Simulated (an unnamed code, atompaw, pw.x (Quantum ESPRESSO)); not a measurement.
lanthanum (La): does the PAW (atompaw) potential hold in the solid?

* Element: lanthanum
* Generator: atompaw 4.2.0.5
* Type: PAW
* Functional: PBE
* Relativity: scalar-relativistic
* Frozen core: [Kr] 4d10
* Valence charge: 11
* Reference configuration: 4f0 5s2 5p6 5d2 6s1 6p0
* Partial waves: 5s (bound): rc 2.45 bohr; 6s (bound): rc 2.65 bohr; 5p (bound): rc 2.95 bohr; 6p (bound, empty): rc 2.95 bohr; 5d (bound): rc 2.85 bohr; 5d channel at 0.14 Ry: rc 2.95 bohr; 4f (bound, empty): rc 1.35 bohr; 4f channel at 0.1 Ry: rc 1.35 bohr
* Local potential: bessel scheme, radius 2.80 bohr
* Core correction: smooth core density matched at 1.50 bohr
* Augmentation charge: besselshape compensation charge, radius 2.65 bohr; PAW radius 2.95 bohr; waves and projectors: custom polynom2 7 10 vanderbiltortho

Crystal test: sc La in pw.x 7.5, no spin, 10³ k-points, Fermi–Dirac smearing 0.01 Ry, cutoffs 60/600 Ry. The lattice is a test structure that the element need not adopt, and mesh and smearing are coarse.

pw.x input:

```
&control
  calculation='scf', prefix='x', pseudo_dir='./', outdir='./tmp', tstress=.true., disk_io='none'
/
&system
  ibrav=0, nat=1, ntyp=1, ecutwfc=60, ecutrho=600, nbnd=13,
  occupations='smearing', smearing='fd', degauss=0.01
/
&electrons
  conv_thr=1e-09, mixing_beta=0.4, electron_maxstep=70
/
ATOMIC_SPECIES
La 1.0 La.UPF
CELL_PARAMETERS angstrom
  3.33249201 0.00000000 0.00000000
  0.00000000 3.33249201 0.00000000
  0.00000000 0.00000000 3.33249201
ATOMIC_POSITIONS crystal
La 0.0000 0.0000 0.0000
K_POINTS automatic
10 10 10 0 0 0
```

```bash
pw.x < La.scf.in > La.scf.out
```

Question: How does the run end?

Answer: It converges; the pressure is 0.61 GPa against -0.04 GPa from all-electron LAPW. This is a poor potential for the solid. The log shows:

```
     charge density cutoff     =     600.0000  Ry
     scf convergence threshold =      1.0E-09
     Exchange-correlation= SLA PW PBX PBC
     number of k points=    56  Fermi-Dirac smearing, width (Ry)=  0.0100
     iteration #  1     ecut=    60.00 Ry     beta= 0.40
     total energy              =    -458.19065764 Ry
     estimated scf accuracy    <       0.02712533 Ry
     iteration #  2     ecut=    60.00 Ry     beta= 0.40
     total energy              =    -458.19081312 Ry
     estimated scf accuracy    <       0.00351839 Ry
     iteration #  3     ecut=    60.00 Ry     beta= 0.40
     total energy              =    -458.19214923 Ry
     estimated scf accuracy    <       0.00016222 Ry
     iteration #  4     ecut=    60.00 Ry     beta= 0.40
     c_bands:  1 eigenvalues not converged
     c_bands:  1 eigenvalues not converged
     c_bands:  2 eigenvalues not converged
     total energy              =    -458.19236013 Ry
     estimated scf accuracy    <       0.00003644 Ry
     [... 4 iterations left out ...]
     iteration #  9     ecut=    60.00 Ry     beta= 0.40
     total energy              =    -458.19236669 Ry
     estimated scf accuracy    <          1.6E-09 Ry
     iteration # 10     ecut=    60.00 Ry     beta= 0.40
     c_bands:  1 eigenvalues not converged
     total energy              =    -458.19236670 Ry
     estimated scf accuracy    <          2.5E-09 Ry
     iteration # 11     ecut=    60.00 Ry     beta= 0.40
     total energy              =    -458.19236670 Ry
     estimated scf accuracy    <          3.5E-09 Ry
     iteration # 12     ecut=    60.00 Ry     beta= 0.40
     the Fermi energy is    10.2364 ev
!    total energy              =    -458.19236670 Ry
     estimated scf accuracy    <          1.5E-10 Ry
     smearing contrib. (-TS)   =      -0.00833183 Ry
     convergence has been achieved in  12 iterations
          total   stress  (Ry/bohr**3)                   (kbar)     P=        6.08
     Message from routine punch:
     Nothing written, as per user request (disk_io='none')
```

Cost: one of the runs behind this, made with atompaw, took 9.5 s (wall time) on one thread of Intel Xeon 6975P-C. The command was `atompaw < La.input > La.log`. The host was shared, so the time is rough.
